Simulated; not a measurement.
The calculation used an electronic-structure code, DFT PBE, scalar-relativistic, plane waves, PAW. All cells share a 420 eV cutoff and Γ-centred k meshes spaced at most about 0.3 Å⁻¹ (about 0.25 or finer for metals, 2π included). No spin polarisation in the final relaxations.

Each of these unrelaxed guesses is relaxed in cell and atoms within its symmetry. A guess keeps its type if space group and coordination stay and the shape of the cell changes little (axis ratios within about 15 %, angles within 6°); the volume may change.

1. AlClF2

```cif
data_structure
_symmetry_space_group_name_H-M 'P6/mmm'
_symmetry_Int_Tables_number 191
_cell_length_a 3.7318
_cell_length_b 3.7318
_cell_length_c 6.8827
_cell_angle_alpha 90.000
_cell_angle_beta 90.000
_cell_angle_gamma 120.000
_cell_volume 83.01
loop_
_atom_site_label
_atom_site_type_symbol
_atom_site_symmetry_multiplicity
_atom_site_Wyckoff_symbol
_atom_site_fract_x
_atom_site_fract_y
_atom_site_fract_z
_atom_site_occupancy
Al1 Al 1 b 0.00000 0.00000 0.50000 1
Cl1 Cl 1 a 0.00000 0.00000 0.00000 1
F1 F 2 e 0.00000 0.00000 0.26797 1
```

2. Si5P

```cif
data_structure
_symmetry_space_group_name_H-M 'F-43m'
_symmetry_Int_Tables_number 216
_cell_length_a 7.3795
_cell_length_b 7.3795
_cell_length_c 7.3795
_cell_angle_alpha 90.000
_cell_angle_beta 90.000
_cell_angle_gamma 90.000
_cell_volume 401.86
loop_
_atom_site_label
_atom_site_type_symbol
_atom_site_symmetry_multiplicity
_atom_site_Wyckoff_symbol
_atom_site_fract_x
_atom_site_fract_y
_atom_site_fract_z
_atom_site_occupancy
Si1 Si 16 e 0.37576 0.37576 0.12424 1
Si2 Si 4 b 0.50000 0.00000 0.00000 1
P1 P 4 d 0.25000 0.25000 0.75000 1
```

3. Zn2P

```cif
data_structure
_symmetry_space_group_name_H-M 'P-6m2'
_symmetry_Int_Tables_number 187
_cell_length_a 4.6272
_cell_length_b 4.6272
_cell_length_c 2.8309
_cell_angle_alpha 90.000
_cell_angle_beta 90.000
_cell_angle_gamma 120.000
_cell_volume 52.49
loop_
_atom_site_label
_atom_site_type_symbol
_atom_site_symmetry_multiplicity
_atom_site_Wyckoff_symbol
_atom_site_fract_x
_atom_site_fract_y
_atom_site_fract_z
_atom_site_occupancy
Zn1 Zn 1 b 0.00000 0.00000 0.50000 1
Zn2 Zn 1 c 0.33333 0.66667 0.00000 1
P1 P 1 f 0.66667 0.33333 0.50000 1
```

4. Mg3NiS4 (collinear spin from parallel moments)

```cif
data_structure
_symmetry_space_group_name_H-M 'P4/mmm'
_symmetry_Int_Tables_number 123
_cell_length_a 3.8022
_cell_length_b 3.8022
_cell_length_c 10.7543
_cell_angle_alpha 90.000
_cell_angle_beta 90.000
_cell_angle_gamma 90.000
_cell_volume 155.47
loop_
_atom_site_label
_atom_site_type_symbol
_atom_site_symmetry_multiplicity
_atom_site_Wyckoff_symbol
_atom_site_fract_x
_atom_site_fract_y
_atom_site_fract_z
_atom_site_occupancy
Mg1 Mg 2 g 0.00000 0.00000 0.75000 1
Mg2 Mg 1 d 0.50000 0.50000 0.50000 1
Ni1 Ni 1 c 0.50000 0.50000 0.00000 1
S1 S 1 a 0.00000 0.00000 0.00000 1
S2 S 2 h 0.50000 0.50000 0.25000 1
S3 S 1 b 0.00000 0.00000 0.50000 1
```

Q: Which keep their type?

A: Guesses 2, 3 and 4 keep their type.

```tsv
guess	kept	start group	end group	V start (Å³/atom)	V end	b/a and c/a, end over start	nearest neighbours start	nearest neighbours end
1	no	P6/mmm	P6/mmm	20.8	22.3	1.00, 1.95	Al 2, Cl 2, F 1	Al 2, Cl 6, F 1
2	yes	F-43m	F-43m	16.7	15.3	1.00, 1.00	P 16, Si 6/16	P 16, Si 6/16
3	yes	P-6m2	P-6m2	17.5	15.7	1.00, 0.91	P 11, Zn 11/14	P 11, Zn 11/14
4	yes	P4/mmm	P4/mmm	19.4	16.7	1.00, 0.98	Mg 6, Ni 6, S 6	Mg 6, Ni 6, S 6
```

Neighbours count within 15 % of an atom's shortest distance; end groups are read at 0.02 Å (0.05 Å in metals).

Weakly bound directions are ill-defined at this level, which has no dispersion term (AlClF2 P6/mmm). In Zn2P P-6m2 an odd number of electrons in the primitive cell allows no gap without spin; a larger cell or a magnetic state could open one. A magnetic state wasn't ruled out in cells without spin, among them Si5P F-43m, Zn2P P-6m2. No Hubbard U is applied to the 3d shell of Ni. Trial moments died out on the coarse mesh in Mg3NiS4 P4/mmm; another magnetic start might hold. Cells relaxed within their symmetry can be saddle points.

In counts of neighbours, a slash parts the counts of unlike sites.

Wall-clock times, where recorded: PBE single point (8 atoms), 6.8 s; PBE cell relaxation (4 runs, 3 to 8 atoms), 32 s to 3.7 min each. They ran on one thread of various AMD EPYC, Arm Neoverse and Intel Xeon processors. Launch command: `dft run input.yaml --threads 1 --pin off --max-ram 2560MiB --backend cpu --events-out ev --progress --plain --runs-dir out`. This isn't a like-for-like benchmark. The hosts were shared, and the program was a development build.
